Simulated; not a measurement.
Theory: DFT PBE, scalar-relativistic, plane waves, PAW. Settings: cutoff 420 eV, Γ-centred meshes spaced at most about 0.3 Å⁻¹, and about 0.25 Å⁻¹ or finer for metals (2π included), Gaussian smearing. No spin polarisation.

All energies are static (0 K, no zero-point motion).

Two forms of Sc₄BSb₃ were relaxed alike.

1.

Space group Pmm2 (No. 25). a = 3.620 Å, b = 7.177 Å, c = 7.106 Å, α = 90.00°, β = 90.00°, γ = 90.00°
```tsv
atom	site	symmetry	x	y	z
Sc	2g	m..	0.0000	0.2147	0.9665
Sc	2h	m..	0.5000	0.2236	0.5372
B	1c	mm2	0.5000	0.0000	0.8201
Sb	1a	mm2	0.0000	0.0000	0.3131
Sb	1b	mm2	0.0000	0.5000	0.6780
Sb	1d	mm2	0.5000	0.5000	0.1813
```

2.

Space group Pmm2 (No. 25). a = 3.711 Å, b = 4.057 Å, c = 12.105 Å, α = 90.00°, β = 90.00°, γ = 90.00°
```csv
atom,site,symmetry,x,y,z
Sc,1a,mm2,0.0000,0.0000,0.2943
Sc,1b,mm2,0.0000,0.5000,0.9009
Sc,1d,mm2,0.5000,0.5000,0.1338
Sc,1c,mm2,0.5000,0.0000,0.5747
B,1a,mm2,0.0000,0.0000,0.0963
Sb,1b,mm2,0.0000,0.5000,0.6613
Sb,1d,mm2,0.5000,0.5000,0.3823
Sb,1c,mm2,0.5000,0.0000,0.9564
```

**Question.** Which is lower in energy, and by how much?

**Answer.** Cell 2 is lower, by 11 meV/atom. Cell 1 has space group Pmm2 (No. 25), 23.1 Å³/atom and no gap on its mesh; cell 2 has space group Pmm2 (No. 25), 22.8 Å³/atom and no gap. The shortest distance is 2.57 Å (Sc–B) in cell 1 and 2.40 Å (Sc–B) in cell 2. In cell 1, Sc on its first site has 2 B at 2.60 Å, 2 Sb at 2.90–2.91 Å, 1 Sc at 3.08 Å and 2 Sb at 3.13 Å; B has 6 Sc at 2.57–2.60 Å; Sb on its first site has 6 Sc at 2.90–2.91 Å; 3 more sites not described. In cell 2, around Sc on its first site lie 1 B at 2.40 Å and 4 Sb at 2.95 Å; B is surrounded by 1 Sc at 2.40 Å, 2 Sb at 2.51 Å, 4 Sc at 2.79 Å and 2 Sc at 3.12 Å; Sb on its first site has 5 Sc at 2.90–2.94 Å; 5 more sites not described. Both come from invented guesses.

The k mesh leaves some 4 meV/atom of noise in the energy of each metallic cell. These runs have no spin–orbit coupling, which can matter for Sb. Cells relaxed within their symmetry can be saddle points.
